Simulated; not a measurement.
WTe2 in the 2H-MoS2 structure, relaxed with r2SCAN+rVV10, was run in a plane-wave code under altered settings. All numbers are computed, without spin polarisation but where a row says otherwise.

```
CELL_PARAMETERS angstrom
3.53934 0.00000 0.00000
-1.76967 3.06515 0.00000
0.00000 0.00000 14.20553
ATOMIC_POSITIONS crystal
W 0.33333 0.66667 0.25000
W 0.66667 0.33333 0.75000
Te 0.66667 0.33333 0.37667
Te 0.66667 0.33333 0.12333
Te 0.33333 0.66667 0.87667
Te 0.33333 0.66667 0.62333
```

The base run's other keys:
```yaml
kpoints:
  mp_grid: { grid: [6, 6, 2] }
hamiltonian:
  xc: pbe
scf:
  occupations: { method: fixed }
  n_extra_bands: 5
```

It takes 7 iterations with 2981 plane waves at 420 eV and 14 k points, and leaves a mean stress of +2.44 GPa. The gap over this mesh is 0.970 eV. It ran on 4 threads of Arm Neoverse N1, on a shared host.

Outcomes, with energy and stress as changes against the base:

| setting | outcome | ΔF (meV/atom) | Δ mean stress (GPa) | gap on the mesh (eV) | iterations | wall time |
| --- | --- | --- | --- | --- | --- | --- |
| hamiltonian.pseudopotentials: nc (cutoff then 1120 eV) | converged | – | +0.04 | 0.967 | 8 | 18 s |
| scf.occupations: gaussian 0.05 | converged | 0.0 | 0.00 | 0.970 | 7 | 3.1 s |
| basis.ecutwfc: 300 | converged, warned | +55 | +0.07 | 0.972 | 7 | 2 s |
| scf.occupations: methfessel_paxton 0.5 | converged | +2.5 | -0.05 | 0.970 | 7 | 3 s |
| scf.mixing.ndim: 1 | converged | 0.0 | 0.00 | 0.970 | 21 | 5.4 s |
| scf.occupations: fermi_dirac 0.2 | converged | -2.9 | +0.07 | 0.970 | 7 | 3.1 s |
| kpoints.mp_grid.grid: [8, 8, 1] | converged | +7.7 | +0.16 | 1.001 | 7 | 2.3 s |
| basis.ecutrho_ratio: 12 | converged | 0.0 | 0.00 | 0.970 | 7 | 3.8 s |
| scf.mixing.ndim: 30 | converged | 0.0 | 0.00 | 0.970 | 7 | 3.3 s |
| kpoints.mp_grid.shift: [0, 0, 0.5] | converged | -0.1 | 0.00 | 1.020 | 7 | 1.8 s |
| basis.ecutwfc: 80 | converged, warned | +353291 | -109.85 | none | 12 | 1.2 s |

A dash marks a value that wasn't obtained or can't be compared. Stress is positive in compression. The base took 4 s.

- basis.ecutwfc: 300. 1769 plane waves in place of 2981. The free energy moves by +55 meV an atom, the mean stress by +0.07 GPa and the gap on the mesh by +0.002 eV (to 0.972). The basis is too small: these are errors of the cutoff. Warned: cutoff below recommended.
- kpoints.mp_grid.grid: [8, 8, 1]. The free energy moves by +7.7 meV an atom, the mean stress by +0.16 GPa and the gap on the mesh by +0.031 eV (to 1.001). The mesh is too coarse.
- kpoints.mp_grid.shift: [0, 0, 0.5]. The free energy moves by -0.1 meV an atom, the mean stress by 0.00 GPa and the gap on the mesh by +0.050 eV (to 1.020). The gap changes mostly because other points are sampled; a mesh that misses a band edge overestimates it.
- basis.ecutwfc: 80. 267 plane waves in place of 2981. The free energy moves by +353291 meV an atom, the mean stress by -109.85 GPa and the gap on the mesh by -2.403 eV (no gap is left). The basis is too small: these are errors of the cutoff. Warned: band overlap at count, cutoff below recommended, metallic iterate.

Within 1 meV an atom, 0.1 GPa and 0.005 eV of the base stay: scf.occupations: gaussian 0.05; scf.mixing.ndim: 1; basis.ecutrho_ratio: 12; scf.mixing.ndim: 30.

No spin-orbit coupling is included; it can move band edges with weight on the heavy atoms by tenths of an eV.
